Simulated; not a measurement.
# Structure optimisation: manganese, simple cubic

The calculation used an electronic-structure code, DFT, RPBE, plane waves (420 eV) with PAW, scalar-relativistic. (PAW data from PBE, frozen cores regenerated.)

k-point mesh 12×12×12, Fermi-Dirac smearing 0.05 eV, starting moments 3.00, -3.00 μB. Cell and atoms relax.

Starting structure:

```yaml
crystal:
  lattice:
    - [0.0, 2.3324620846, 2.3324620846]
    - [2.3324620846, 0.0, 2.3324620846]
    - [2.3324620846, 2.3324620846, 0.0]
  atoms:
    - { symbol: Mn, position: [0.0, 0.0, 0.0], spin: 3.0 }
    - { symbol: Mn, position: [0.5, 0.5, 0.5], spin: -3.0 }
hamiltonian:
  xc: rpbe
  pseudopotentials:
    kind: paw
    paw:
      Mn: "pseudopotentials/Mn.paw"
basis:
  ecutwfc: 420
  fft_grid_basis: typed
kpoints:
  mp_grid: { grid: [12, 12, 12], shift: [0, 0, 0] }
magnetization:
  spin_polarized: true
scf:
  occupations: { method: fermi_dirac, width: 0.05 }
relax:
  max_steps: 60
  f_tol: 0.01
  cell: {}
```

**Question.** The pressure at the start is 12.0 GPa. By how much does the volume change?

**Answer.** From 12.69 to 14.35 Å³ per atom, 13.1 %. The final cell has a = 2.430 Å.

**Question.** How much energy does the relaxation gain?

**Answer.** 52.2 meV per atom.

**Question.** Which magnetic state does it end in?

**Answer.** antiferromagnetic, largest moment 2.58 μB in the atomic sphere; moments 2.58, -2.58 μB.

Timing: the RPBE relaxation behind this (2 atoms in its input) took 15 s of wall time on 2 threads of Arm Neoverse V1. The host was shared, so the time is rough. The program was a development build.
